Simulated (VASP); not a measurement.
**The (1 0 0) face of YSb in VASP**

Wanted: how the (1 0 0) face of YSb relaxes, and what it costs to take an electron out. The start is a cell from a database of measured crystal structures.

Calculated with VASP 6.6.1; PBEsol; plane waves and PAW (Sb, Y_sv), in the first sound run; inputs show where later runs differ.

The database entry behind the starting cell differs from later determinations by our own check (about 0.5 % long), so it need not match the best structure at ambient conditions.

### Step 1. Starting point

The structure is cubic, space group Fm-3m (No. 225). Conventional cell: a = 6.190 Å, b = 6.190 Å, c = 6.190 Å, α = 90.00°, β = 90.00°, γ = 90.00°. Nearest to Sb lie 6 Y at 3.10 Å. Nearest to Y lie 6 Sb at 3.10 Å. Farther neighbours are not listed.

### Step 2. The bulk reference

The surface energy counts from the bulk crystal, run with the slab's cutoff and functional on a dense mesh.

File INCAR:

```
SYSTEM = YSb
PREC = Normal
ENCUT = 300
EDIFF = 1E-05
NELM = 120
ISMEAR = 0
SIGMA = 0.05
LREAL = .FALSE.
ALGO = Fast
GGA = PS
NBANDS = 14
LORBIT = 11
LWAVE = .FALSE.
LCHARG = .FALSE.
KPAR = 2
```

File POSCAR:

```
YSb
1.0
    0.0000000000      3.0950000000      3.0950000000
    3.0950000000      0.0000000000      3.0950000000
    3.0950000000      3.0950000000      0.0000000000
Sb Y
1 1
Direct
    0.0000000000      0.0000000000      0.0000000000
    0.5000000000      0.5000000000      0.5000000000
```

File KPOINTS:

```
Automatic mesh
0
Gamma
11 11 11
0 0 0
```

Potentials, in the order of the species: Sb and Y_sv (PBE family, release 64).

Started as:

```sh
$ mpirun -np 2 vasp_std
```

Output:

```text
[banner, memory and clock lines left out]
running    2 mpi-ranks, on    1 nodes
 distrk:  each k-point on    1 cores,    2 groups
 distr:  one band on    1 cores,    1 groups

 POSCAR found type information on POSCAR SbY
 POSCAR found :  2 types and       2 ions
|                                                                             |
|               ----> ADVICE to this user running VASP <----                  |
|                                                                             |
|     You enforced a specific xc type in the INCAR file but a different       |
|     [... a line on the potential file left out ...]
|     I HOPE YOU KNOW WHAT YOU ARE DOING!                                     |
|                                                                             |

 LDA part: xc-table for (Slater+PW92), standard interpolation
 POSCAR, INCAR and KPOINTS ok, starting setup
 FFT: planning ... GRIDC
 FFT: planning ... GRID_SOFT
 FFT: planning ... GRID
 WAVECAR not read
 entering main loop
       N       E                     dE             d eps       ncg     rms          rms(c)
DAV:   1     0.346935847806E+02    0.34694E+02   -0.52463E+03  1600   0.650E+02
DAV:   2    -0.114919908088E+02   -0.46186E+02   -0.44342E+02  2180   0.165E+02
DAV:   3    -0.145447603975E+02   -0.30528E+01   -0.30238E+01  2600   0.299E+01
DAV:   4    -0.146035016340E+02   -0.58741E-01   -0.58729E-01  1854   0.426E+00
DAV:   5    -0.146045487056E+02   -0.10471E-02   -0.10470E-02  2134   0.506E-01    0.248E+01
RMM:   6    -0.138285867216E+02    0.77596E+00   -0.95768E-01  1876   0.448E+00    0.161E+01
RMM:   7    -0.138215529594E+02    0.70338E-02   -0.15534E+00  2269   0.570E+00    0.435E+00
RMM:   8    -0.137693813133E+02    0.52172E-01   -0.36727E-01  1775   0.314E+00    0.457E-01
RMM:   9    -0.137633057786E+02    0.60755E-02   -0.79584E-02  2053   0.121E+00    0.426E-01
RMM:  10    -0.137679411399E+02   -0.46354E-02   -0.27433E-02  2376   0.701E-01    0.781E-01
RMM:  11    -0.137646709342E+02    0.32702E-02   -0.47776E-03  2043   0.411E-01    0.617E-01
RMM:  12    -0.137641147966E+02    0.55614E-03   -0.17807E-03  2202   0.269E-01    0.354E-01
RMM:  13    -0.137642148157E+02   -0.10002E-03   -0.50474E-04  2358   0.111E-01    0.344E-01
RMM:  14    -0.137641597590E+02    0.55057E-04   -0.14160E-04  2006   0.569E-02    0.302E-01
RMM:  15    -0.137636653863E+02    0.49437E-03   -0.97591E-04  2829   0.217E-01    0.115E-01
RMM:  16    -0.137636678137E+02   -0.24274E-05   -0.10491E-04  1986   0.518E-02    0.102E-01
RMM:  17    -0.137636737241E+02   -0.59104E-05   -0.16705E-05  1368   0.216E-02
   1 F= -.13763674E+02 E0= -.13763357E+02  d E =-.632677E-03
```

Run time: 5 s. Hardware: 2 MPI ranks of Intel Xeon 6975P-C (Granite Rapids), shared host; peak memory 0.27 GiB; 8.7 s of CPU time.

The logs omit lines about the potential files and the build; timing stands in the text.

OUTCAR, selected parts (step 2):

```text
ion  position               nearest neighbor table
   1  0.000  0.000  0.000-   2 3.10   2 3.10   2 3.10   2 3.10   2 3.10   2 3.10
   2  0.500  0.500  0.500-   1 3.10   1 3.10   1 3.10   1 3.10   1 3.10   1 3.10

  LATTYP: Found a face centered cubic cell.
 ALAT       =     6.1900000000

 Subroutine GETGRP returns: Found 48 space group operations
 (whereof 48 operations were pure point group operations)

The static configuration has the point symmetry O_h .

 Found     56 irreducible k-points:

   k-points           NKPTS =     56   k-points in BZ     NKDIM =     56   number of bands    NBANDS=     14

   dimension x,y,z NGX =    20 NGY =   20 NGZ =   20
   dimension x,y,z NGXF=    40 NGYF=   40 NGZF=   40

   ENCUT  =  300.0 eV  22.05 Ry    4.70 a.u.   6.18  6.18  6.18*2*pi/ulx,y,z

   NELECT =      16.0000    total number of electrons

 k-points in reciprocal lattice and weights: Automatic mesh
   0.00000000  0.00000000  0.00000000       0.001
   0.09090909  0.00000000  0.00000000       0.006
   0.18181818  0.00000000  0.00000000       0.006
   0.27272727  0.00000000  0.00000000       0.006
   0.36363636  0.00000000  0.00000000       0.006
   0.45454545  0.00000000  0.00000000       0.006
   0.09090909  0.09090909  0.00000000       0.005
   0.18181818  0.09090909  0.00000000       0.018
   0.27272727  0.09090909  0.00000000       0.018
[...]
-0.36363636  0.45454545  0.18181818       0.018
  -0.27272727  0.45454545  0.18181818       0.018

 average (electrostatic) potential at core
       1 -86.3640       2 -35.7287

 E-fermi :   5.0578

 k-point     1 :       0.0000    0.0000    0.0000
  band No.  band energies     occupation
      1     -37.8009      2.00000
      2     -17.7818      2.00000
      3     -17.7818      2.00000
      4     -17.7818      2.00000
      5      -4.8637      2.00000
      6       5.7400      0.00000
      7       5.7400      0.00000
      8       5.7400      0.00000
      9       6.0643      0.00000
     10       6.0643      0.00000
    ...

 k-point     2 :       0.0909    0.0000    0.0000
  band No.  band energies     occupation
    ...
      2     -17.7900      2.00000
      3     -17.7821      2.00000
      4     -17.7821      2.00000
      5      -4.7765      2.00000
      6       4.8075      2.00000
      7       5.1333      0.03268
      8       5.1333      0.03267
      9       6.2334      0.00000
     10       6.2334      0.00000
     11       6.4565      0.00000
    ...

 k-point     3 :       0.1818    0.0000    0.0000
  band No.  band energies     occupation
    ...
      4     -17.7831      2.00000
      5      -4.5272      2.00000
      6       3.5578      2.00000
      7       4.4089      2.00000
      8       4.4089      2.00000
      9       6.5118      0.00000
     10       6.5118      0.00000
     11       6.6447      0.00000
     12       8.4548      0.00000
     13       8.4548      0.00000
    ...

  Total       -0.7641977     -0.7641977     -0.7641977      0.0000000      0.0000000      0.0000000
  in kB      -20.6492526    -20.6492526    -20.6492526      0.0000000      0.0000000      0.0000000
  external PRESSURE =     -20.6492526 kB  Pullay stress =       0.0000000 kB

  energy-cutoff  :      300.00
  volume of cell :       59.29
      direct lattice vectors                 reciprocal lattice vectors
     0.000000000  3.095000000  3.095000000    -0.161550889  0.161550889  0.161550889
     3.095000000  0.000000000  3.095000000     0.161550889 -0.161550889  0.161550889
     3.095000000  3.095000000  0.000000000     0.161550889  0.161550889 -0.161550889

 POSITION                                       TOTAL-FORCE (eV/Angst)
 -----------------------------------------------------------------------------------
      0.00000      0.00000      0.00000        -0.000000      0.000000     -0.000000
      3.09500      3.09500      3.09500         0.000000      0.000000      0.000000
 -----------------------------------------------------------------------------------
    total drift:                                0.000000      0.000000      0.000000

  FREE ENERGIE OF THE ION-ELECTRON SYSTEM (eV)
  ---------------------------------------------------
  free  energy   TOTEN  =       -13.7636737241 eV

  energy  without entropy=      -13.7630410473  energy(sigma->0) =      -13.76335739

 total charge
# of ion       s       p       d       f       tot
--------------------------------------------------
    1        1.118   1.439   0.013   0.000   2.570
    2        2.169   6.290   0.943   0.026   9.428
--------------------------------------------------
tot          3.286   7.729   0.956   0.026  11.997

[... 3 further parts left out ...]
```

The PAW data sets were made with PBE, which is usual practice but a small mismatch for other functionals.

This step gave:

```
electronic cycles                               : 17
electrons                                       : 16
free energy (TOTEN)                             : -13.76 eV
energy at zero smearing                         : -13.76 eV
Fermi energy                                    : 5.058 eV
labelled metallic, from the levels on this mesh : yes
```

Energy at zero smearing: -13.76336 eV.

(Continued in part 2 of 5.)

[Lines on the potential files, build, host, timing and source positions are cut from VASP's logs without a mark.]

[Logs are printed without paths, hosts, clocks, repeated set-up lines and the standing remarks that a program may print on its own settings, such as how far it seeks lower states.]

[Hosts, paths, dates, database ids (printed as entryN), source tags and the programs' standing remarks are cut or masked in the printed files.]

[In band tables of VASP the shares of atoms and orbitals are scaled to a sum of 1 inside the atoms' spheres.]

[Runs that stopped without an error message from VASP are left out.]
